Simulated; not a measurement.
Structures of GaAs3: which is lowest?

Plane-wave DFT with scalar-relativistic PAW potentials, cutoff 420 eV, Γ-centred meshes chosen by cell and gap, Gaussian smearing with energies taken to zero width. Every cell was relaxed (cell and atoms) in a run of its own, within the symmetry of its start. Functional: PBE.

Relaxed structures (starts from databases or built by putting these elements on another compound's sites):
A. P6_3/mmc, 8 atoms in the computed cell, a = 4.019 Å, c = 14.397 Å; sites (symmetry × multiplicity) Ga -6m2 × 2, As -6m2 × 2 + 3m. × 4; start: built
B. P6_3/mmc, 8 atoms in the computed cell, a = 6.137 Å, c = 5.091 Å; sites (symmetry × multiplicity) Ga -6m2 × 2, As mm2 × 6; start: built
C. Fm-3m, 4 atoms in the computed cell, a = 6.733 Å; sites (symmetry × multiplicity) Ga m-3m × 4, As -43m × 8 + m-3m × 4; start: built

Rank them by energy. Could pressure change the order?

| structure | group | E − E(lowest) (meV/atom) | V (Å³/atom) | gap on mesh (eV) |
| --- | --- | --- | --- | --- |
| A | P6_3/mmc | 0.0 | 25.17 | 0.00 |
| B | P6_3/mmc | 172 | 20.76 | 0.00 |
| C | Fm-3m | 188 | 19.08 | 0.00 |

A is lowest, 172 meV/atom under B. C is denser by 6.09 Å³/atom, so pressure favours it: ΔE/ΔV, with ΔE in eV and 1 eV/Å³ = 160.2 GPa, gives about 4.9 GPa for equal enthalpy if both cells were rigid, a rough figure since the two compress differently. Without a dispersion term the weakly bound lowest cell is too large, so ΔV and this pressure are artefacts in part: a slight pressure closes the gap between layers first. Other structures may lie lower than all of these, and vibrations aren't counted.

Run times: 3 timed runs behind this (PBE cell relaxation; inputs of 4 to 8 atoms) took 43 s to 4.5 min of wall time each, on one thread of Arm Neoverse V2 or Intel Xeon 6975P-C (Granite Rapids). Launch command: `dft run input.yaml --threads 1 --pin off --max-ram 2560MiB --backend cpu --events-out ev --progress --plain --runs-dir out`. The hosts were shared, so the times are rough. The program was a development build.
